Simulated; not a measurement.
Here is an unrelaxed guess for Mg₂C.

Space group P-6m2 (No. 187). a = 3.172 Å, b = 3.172 Å, c = 10.105 Å, α = 90.00°, β = 90.00°, γ = 120.00°
| atom | site | symmetry | x | y | z |
| --- | --- | --- | --- | --- | --- |
| Mg | 2g | 3m. | 0.0000 | 0.0000 | 0.7414 |
| Mg | 1c | -6m2 | 0.3333 | 0.6667 | 0.0000 |
| Mg | 1f | -6m2 | 0.6667 | 0.3333 | 0.5000 |
| C | 2i | 3m. | 0.6667 | 0.3333 | 0.8707 |

These are results of DFT PBE, scalar-relativistic, plane waves, PAW, not measurements. Cutoff 420 eV; k points 6×6×2 on the computed 6-atom cell (Γ-centred); Gaussian smearing, width 0.10 eV; no spin polarisation.

Energies over the elements count from the elements' standard structures at the same level, with no fitted energy shifts.

Question: What does a single point on this coarse mesh give?

Answer: The pressure is 5.0 GPa (the mean over three directions, positive in compression), the largest force is 1.03 eV/Å, and the energy is +0.77 eV/atom against the elements. The shortest distance is 2.25 Å.

Question: Is it a good guess?

Answer: A rough one: relaxing gains about 0.42 eV/atom (the start's value is from the coarse mesh, so the gain is rough) in 17 ionic steps and ends at +0.36 eV/atom on the finer mesh. The symmetry stays P-6m2 (No. 187). The volume per atom grows by 15.2 %, from 14.7 to 16.9 Å³. The shortest distance goes from 2.25 Å (Mg–C) to 1.44 Å (C–C). The ratio c/a of the conventional cell changes by a factor of 0.86. Conventional cell: a = 3.501 Å, c = 9.554 Å. Around Mg on a site of symmetry 3m lie 3 C at 2.53 Å, 3 Mg at 3.02 Å, 3 Mg at 3.24 Å and 6 Mg at 3.50 Å; Mg on a site of symmetry -6m2 has 6 C at 2.15 Å, 6 Mg at 3.02 Å and 6 Mg at 3.50 Å; around C lie 1 C at 1.44 Å, 3 Mg at 2.15 Å, 3 Mg at 2.53 Å, 6 C at 3.50 Å, 3 Mg at 3.59 Å, 6 C at 3.78 Å and 4 Mg at 4.06–4.11 Å; 1 more site not described.

The last run used a 12×12×4 mesh (in the run's order of axes) for its 6-atom cell and Gaussian smearing of 0.10 eV. The reference form of C is held partly by dispersion forces, which this level lacks. The relaxation can't lower the symmetry of the start, and the grade says only how near the guess is to its own end. A structure relaxed within its symmetry needn't be a true minimum.

Wall time of the runs with 6 atoms in the input, where recorded: PBE single point (3 runs), 5.5 to 27 s each; PBE cell relaxation (2 runs), 70 s to 2.5 min each. They ran on one thread of Intel Xeon at 2.5 GHz (Skylake/Cascade Lake). Launch command: `dft run input.yaml --threads 1 --pin off --max-ram 2560MiB --backend cpu --events-out ev --progress --plain --runs-dir out`. Each time covers all that its run computed. The hosts were shared, and the program was a development build.
